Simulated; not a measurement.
Theory: DFT PBE, scalar-relativistic, plane waves, PAW. Cutoff 420 eV, Γ-centred meshes of about 0.25 Å⁻¹ or finer for metals and 0.3 Å⁻¹ for insulators (2π included), Gaussian smearing. No spin polarisation.

Relaxed structures of CsSi4Sb2, with energies over the first row. Coordination counts Cs or Si atoms around Sb (for each partner element, those within 1.25 times its shortest distance or 1.15 times the sum of covalent radii, where it is the nearest in units of that sum or under 1.3; a plus sign parts groups by distance over the sum of covalent radii; a slash parts the counts of unlike sites).

```
#    form                        sites  V (Å³/atom)  coordination  ΔE (meV/atom)
1    Fmmm         Cs 4a; Si 16m; Sb 8f         28.5          Sb 8              0
2  I4/mmm          Cs 2a; Si 8j; Sb 4d         28.9          Sb 8             11
3    Imm2      Cs 2a; Si 4d, 4c; Sb 4d         29.2        Sb 6+2             82
4     I-4      Cs 2a; Si 8g; Sb 2d, 2b         26.8      Sb 8/8+4             84
5    P2/m  Cs 1c; Si 2n, 2m; Sb 1h, 1a         25.4    Sb 2+6/4+6            151
```

A further structure, relaxed alike:

```
CELL_PARAMETERS angstrom
2.63492 -7.59497 0.00000
2.63492 7.59497 0.00000
0.00000 0.00000 4.74011
ATOMIC_POSITIONS crystal
Cs 0.00000 0.00000 0.00000
Si 0.19379 0.80621 0.50000
Si 0.25342 0.74658 0.00000
Si 0.80621 0.19379 0.50000
Si 0.74658 0.25342 0.00000
Sb 0.63205 0.36795 0.50000
Sb 0.36795 0.63205 0.50000
```

Q: Place it among the others.

A: It falls between rows 2 and 3, 45 meV/atom above row 1, with space group Cmmm (No. 65) and 27.1 Å³/atom. Counting Cs or Si atoms around Sb, this cell has Sb 9 and row 1 has Sb 8. This cell holds Si–Si nets (shortest 2.54 Å); row 1 holds Si–Si units of three or more atoms (shortest 2.34 Å). Around Cs lie 6 Si at 3.78–3.85 Å and 8 Sb at 4.07 Å; around Si on its first site lie 2 Si at 2.54 Å, 3 Sb at 2.65–2.80 Å, 2 Si at 3.14 Å, 4 Si at 3.63 Å and 2 Cs at 3.78 Å; Si on its second site is surrounded by 4 Si at 2.54–2.64 Å, 2 Sb at 2.94 Å, 4 Si at 3.63 Å and 1 Cs at 3.85 Å; around Sb lie 5 Si at 2.65–2.94 Å, 4 Si at 3.99 Å, 1 Sb at 4.01 Å and 4 Cs at 4.07 Å.

Even the lowest cell shown lies +0.15 eV/atom against the elements' standard structures at this level. For metals, differences of a few meV/atom aren't resolved. These runs have no spin–orbit coupling, which can matter for Sb. With atoms moved at random, row 2 (by 12 meV/atom) and the further cell (by 7 meV/atom) fell into a lower structure and row 1 came back. Row 3, row 4 and row 5 had no clear such test and can be saddle points. Some types were kept out of the candidates beforehand, so the set may lack a known form.

Wall-clock times, where recorded: PBE cell relaxation (6 runs, 7 atoms), 49 s to 7.7 min each on one thread; PBE phonon run, 4.5 min on 3 threads. They ran on Arm Neoverse V2. Launch command of the longest: `dft run input.yaml --threads 1 --pin off --max-ram 2560MiB --backend cpu --events-out ev --progress --plain --runs-dir out`. The times give a sense of scale, and aren't a controlled comparison. The hosts were shared, so the times are rough. The program was a development build.
